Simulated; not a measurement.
Level of theory: DFT PBE, scalar-relativistic, plane waves, PAW. Settings: cutoff 420 eV, Γ-centred meshes spaced at most about 0.3 Å⁻¹, and about 0.25 Å⁻¹ or finer for metals (2π included), Gaussian smearing. No spin polarisation.

Temperature and zero-point effects are left out.

Question: Order these relaxed structures of Cd2P by energy, lowest first, with the energy over the lowest of them.
A.

```xyz
6
Lattice="4.4086 0.0000 0.0000 0.0000 4.4086 0.0000 0.0000 0.0000 6.9046" Properties=species:S:1:pos:R:3 pbc="T T T"
Cd    0.0000    0.0000    0.0000
Cd    2.2043    2.2043    0.0000
Cd    0.0000    2.2043    2.5093
Cd    2.2043    0.0000    4.3953
P     0.0000    2.2043    5.2046
P     2.2043    0.0000    1.7000
```

B.

```xyz
3
Lattice="2.1548 1.2441 4.2887 -2.1548 1.2441 4.2887 0.0000 -2.4882 4.2887" Properties=species:S:1:pos:R:3 pbc="T T T"
Cd    0.0000    0.0000    9.8157
Cd    0.0000    0.0000    3.0504
P     0.0000    0.0000    0.0000
```

Answer: B (0 meV/atom), A (84 meV/atom). Forms: B R-3m; A P4/nmm. Counting P atoms around Cd (those within 1.25 times the shortest such distance or 1.15 times the sum of covalent radii; a plus sign parts nearer from farther groups; a slash parts the counts of unlike sites): B has Cd 3+1; A has Cd 4/1+4. Both come from invented guesses. Even the lowest of the cells shown lies +0.08 eV/atom against the elements.

In R-3m an odd number of electrons in the primitive cell allows no gap without spin; a larger cell or a magnetic state could open one. Cells relaxed within their symmetry can be saddle points. Some candidate types were left out of the draw beforehand, so a known form may be missing.
